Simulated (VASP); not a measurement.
# HgS (Fm-3m) in VASP: notebook, part 2 of 2

VASP 6.6.1. The steps go on from the part before.

**3. Single point, LDA**

This run uses another cell than the first one, of 20.43 Å³/atom, 1.047 times its volume.

The input, INCAR:

```
SYSTEM = HgS
PREC = Accurate
ENCUT = 520
EDIFF = 1E-6
ISMEAR = -1
SIGMA = 0.15
LREAL = .FALSE.
LASPH = .TRUE.
NELM = 60
ALGO = Fast
ISIF = 2
LWAVE = .FALSE.
LCHARG = .FALSE.
NBANDS = 16
```

The input, KPOINTS:

```
regular mesh
0
G
  14 14 14
  0 0 0
```

The input, POSCAR:

```
HgS
1.0
    0.0000000000      2.7336000000      2.7336000000
    2.7336000000      0.0000000000      2.7336000000
    2.7336000000      2.7336000000      0.0000000000
Hg S
1 1
Direct
    0.0000000000      0.0000000000      0.0000000000
    0.5000000000      0.5000000000      0.5000000000
```

Potentials or basis: VASP PAW LDA potentials, release 64 (Hg, S).

Run with:

```
$ cat potpaw_LDA.64/Hg/POTCAR potpaw_LDA.64/S/POTCAR > POTCAR
$ mpirun -np 1 vasp_std > vasp.out
```

OUTCAR:

```text
SYSTEM = HgS
   PREC = Accurate
   ENCUT = 520
   EDIFF = 1E-6
   ISMEAR = -1
   LREAL = .FALSE.
   LASPH = .TRUE.
   NELM = 60
   ISIF = 2

 ion  position               nearest neighbor table
   1  0.000  0.000  0.000-   2 2.73   2 2.73   2 2.73   2 2.73   2 2.73   2 2.73
   2  0.500  0.500  0.500-   1 2.73   1 2.73   1 2.73   1 2.73   1 2.73   1 2.73

  LATTYP: Found a face centered cubic cell.
 ALAT       =     5.4672000000

  Lattice vectors:

 A1 = (   0.0000000000,   2.7336000000,   2.7336000000)
 A2 = (   2.7336000000,   0.0000000000,   2.7336000000)
 A3 = (   2.7336000000,   2.7336000000,   0.0000000000)

Analysis of symmetry for initial positions (statically):
=====================================================================
 Subroutine PRICEL returns:
 Original cell was already a primitive cell.

 Routine SETGRP: Setting up the symmetry group for a
 face centered cubic supercell.

 Subroutine GETGRP returns: Found 48 space group operations
 (whereof 48 operations were pure point group operations)
 out of a pool of 48 trial point group operations.

The static configuration has the point symmetry O_h .

Analysis of symmetry for dynamics (positions and initial velocities):
=====================================================================
 Subroutine PRICEL returns:
 Original cell was already a primitive cell.

 Routine SETGRP: Setting up the symmetry group for a
 face centered cubic supercell.

 Subroutine GETGRP returns: Found 48 space group operations
 (whereof 48 operations were pure point group operations)
 out of a pool of 48 trial point group operations.

The dynamic configuration has the point symmetry O_h .

 Subroutine INISYM returns: Found 48 space group operations
 (whereof 48 operations are pure point group operations),
 and found     1 'primitive' translations

----------------------------------------------------------------------------------------

                                     Primitive cell

  volume of cell :      40.8540

  direct lattice vectors                    reciprocal lattice vectors
     0.000000000  2.733600000  2.733600000    -0.182908984  0.182908984  0.182908984
     2.733600000  0.000000000  2.733600000     0.182908984 -0.182908984  0.182908984
     2.733600000  2.733600000  0.000000000     0.182908984  0.182908984 -0.182908984

  length of vectors
     3.865894194  3.865894194  3.865894194     0.316807654  0.316807654  0.316807654

  position of ions in fractional coordinates (direct lattice)
     0.000000000  0.000000000  0.000000000
     0.500000000  0.500000000  0.500000000

  ion indices of the primitive-cell ions
   primitive index   ion index
                 1           1
                 2           2

----------------------------------------------------------------------------------------

 KPOINTS: regular mesh

Automatic generation of k-mesh.
 Grid dimensions read from file:
 generate k-points for:   14   14   14

 Generating k-lattice:

  Cartesian coordinates                     Fractional coordinates (reciprocal lattice)
    -0.013064927  0.013064927  0.013064927     0.071428571  0.000000000  0.000000000
     0.013064927 -0.013064927  0.013064927     0.000000000  0.071428571  0.000000000
     0.013064927  0.013064927 -0.013064927     0.000000000  0.000000000  0.071428571

  Length of vectors
     0.022629118  0.022629118  0.022629118

  Shift w.r.t. Gamma in fractional coordinates (k-lattice)
     0.000000000  0.000000000  0.000000000

 Subroutine IBZKPT returns following result:
 ===========================================

 Found    104 irreducible k-points:

 Following reciprocal coordinates:
            Coordinates               Weight
  0.000000  0.000000  0.000000      1.000000
  0.071429  0.000000  0.000000      8.000000
  0.142857  0.000000  0.000000      8.000000
  0.214286  0.000000  0.000000      8.000000
  0.285714  0.000000  0.000000      8.000000
  0.357143  0.000000  0.000000      8.000000
[... 16 lines left out ...]
  0.214286  0.142857  0.000000     24.000000
  0.285714  0.142857  0.000000     24.000000
 [... further k-points ...]
   k-points           NKPTS =    104   k-points in BZ     NKDIM =    104   number of bands    NBANDS=     16
   number of dos      NEDOS =    301   number of ions     NIONS =      2
   total plane-waves  NPLWV =  27000
   dimension x,y,z NGX =    30 NGY =   30 NGZ =   30
   dimension x,y,z NGXF=    60 NGYF=   60 NGZF=   60
   ions per type =               1   1
   NGX,Y,Z   is equivalent  to a cutoff of  12.90, 12.90, 12.90 a.u.
   NGXF,Y,Z  is equivalent  to a cutoff of  25.80, 25.80, 25.80 a.u.
 SYSTEM =  HgS
   PREC   = accura    normal or accurate (medium, high low for compatibility)
   ISTART =      0    job   : 0-new  1-cont  2-samecut
   ICHARG =      2    charge: 1-file 2-atom 10-const
   ISPIN  =      1    spin polarized calculation?
   LNONCOLLINEAR =      F non collinear calculations
   LSORBIT =      F    spin-orbit coupling
   LASPH  =      T    aspherical Exc in radial PAW
   ENCUT  =  520.0 eV  38.22 Ry    6.18 a.u.   7.19  7.19  7.19*2*pi/ulx,y,z
   NELM   =     60;   NELMIN=  2; NELMDL= -5     # of ELM steps
   EDIFF  = 0.1E-05   stopping-criterion for ELM
   LREAL  =      F    real-space projection
   EDIFFG = 0.1E-04   stopping-criterion for IOM
   NSW    =      0    number of steps for IOM
   IBRION =     -1    ionic relax: 0-MD 1-quasi-New 2-CG
   NFREE  =      0    steps in history (QN), initial steepest desc. (CG)
   ISIF   =      2    stress and relaxation
   ISYM   =      2    0-nonsym 1-usesym 2-fastsym
   POTIM  = 0.5000    time-step for ionic-motion
   TEBEG  =    0.0;   TEEND  =   0.0 temperature during run
   PSTRESS=    0.0 pullay stress
   NELECT =      18.0000    total number of electrons
   NUPDOWN=      -1.0000    fix difference up-down
   EMIN   =  10.00;   EMAX   =-10.00  energy-range for DOS
   EFERMI =   0.00;   METHOD = LEGACY
   ISMEAR =    -1;   SIGMA  =   0.15  broadening in eV -4-tet -1-fermi 0-gaus
   EFERMI_NEDOS =   21; number of points for ismear=-14 and -15
   IALGO  =     68    algorithm
   IMIX   =      4    mixing-type and parameters
     AMIX     =   0.40;   BMIX     =  1.00
     AMIX_MAG =   1.60;   BMIX_MAG =  1.00
  volume/ion in A,a.u.               =      20.43       137.85
  Fermi-wavevector in a.u.,A,eV,Ry     =   1.245721  2.354071 21.113796  1.551820
  Thomas-Fermi vector in A             =   2.379930
   LORBIT       =      0    0 simple, 1 ext, 2 COOP (PROOUT), +10 PAW based schemes
   GGA     = CA    functional components
   LHFCALC =     F    Hartree Fock is set to
   AEXX    =    0.0000 exact exchange contribution
   IVDW    =     0    specifies the selected vdW correction
   LEPSILON=     F    determine dielectric tensor
   LRPA    =     F    only Hartree local field effects (RPA)
 non-spin polarized calculation
 RMM-DIIS sequential band-by-band and
  energy-cutoff  :      520.00
  volume of cell :       40.85
 maximum number of plane-waves:      1119
 NGX is ok and might be reduce to    30
   NGX = 15   NGY = 15   NGZ = 15

 number of electron      18.0000000 magnetization

 Free energy of the ion-electron system (eV)
  ---------------------------------------------------
  ext. energy  EPLUGINS =         0.00000000
  ---------------------------------------------------
  free energy    TOTEN  =        -5.80700533 eV

  energy without entropy =       -5.75041082  energy(sigma->0) =       -5.77870807

 E-fermi :   3.6792     XC(G=0): -10.9501

 val. band max:        3.6270627481   @ k =  -0.2857   0.2143   0.0000
 cond. band min:       3.6890160500   @ k =  -0.3571   0.1429   0.0000
 fundamental gap:      0.0619533019
 Fermi energy:         3.6792307396

 k-point     1 :       0.0000    0.0000    0.0000
  band No.  band energies     occupation
      1      -9.9688      2.00000
      2      -2.8172      2.00000
      3      -2.8172      2.00000
      4      -2.8151      2.00000
      5      -2.8151      2.00000
      6      -2.8151      2.00000
[... 8 lines left out ...]
     15      14.7471      0.00000
     16      14.7471      0.00000
[... 419 lines left out ...]
 k-point    24 :       0.2857    0.1429    0.0000
  band No.  band energies     occupation
      1      -9.3429      2.00000
      2      -3.3992      2.00000
      3      -2.9817      2.00000
      4      -2.9711      2.00000
      5      -2.6658      2.00000
      6      -2.5681      2.00000
[... 8 lines left out ...]
     15      16.0459      0.00000
     16      16.0875      0.00000

 [... further k-points ...]

------------------------ aborting loop because EDIFF is reached ----------------------------------------

  FORCE on cell =-STRESS in cart. coord.  units (eV):
  Direction    XX          YY          ZZ          XY          YZ          ZX
  --------------------------------------------------------------------------------------
  -------------------------------------------------------------------------------------
  Total       -0.5909440     -0.5909440     -0.5909440     -0.0000000     -0.0000000      0.0000000
  in kB      -23.1751215    -23.1751215    -23.1751215     -0.0000000     -0.0000000      0.0000000
  external PRESSURE =     -23.1751215 kB  Pullay stress =       0.0000000 kB

 VOLUME and BASIS-vectors are now :
 -----------------------------------------------------------------------------
  energy-cutoff  :      520.00
  volume of cell :       40.85
      direct lattice vectors                 reciprocal lattice vectors
     0.000000000  2.733600000  2.733600000    -0.182908984  0.182908984  0.182908984
     2.733600000  0.000000000  2.733600000     0.182908984 -0.182908984  0.182908984
     2.733600000  2.733600000  0.000000000     0.182908984  0.182908984 -0.182908984

 POSITION                                       TOTAL-FORCE (eV/Angst)
 -----------------------------------------------------------------------------------
      0.00000      0.00000      0.00000         0.000000     -0.000000      0.000000
      2.73360      2.73360      2.73360        -0.000000      0.000000     -0.000000
 -----------------------------------------------------------------------------------
    total drift:                               -0.000000      0.000000      0.000000

  FREE ENERGIE OF THE ION-ELECTRON SYSTEM (eV)
  ---------------------------------------------------
  free  energy   TOTEN  =        -5.8070053311 eV

  energy  without entropy=       -5.7504108174  energy(sigma->0) =       -5.77870807
```

Wall time 94 s (1 thread of Intel Xeon Platinum 8175M at 2.50GHz (Skylake/Cascade Lake), shared host); peak memory 0.19 GiB.

What came out:

```yaml
Free_energy: -5.8070 eV
Pressure: -2.3 GPa
Band_gap_on_the_k_mesh: none (metal or under the smearing width)
```

The run has no spin-orbit coupling, so splittings on Hg are missing.
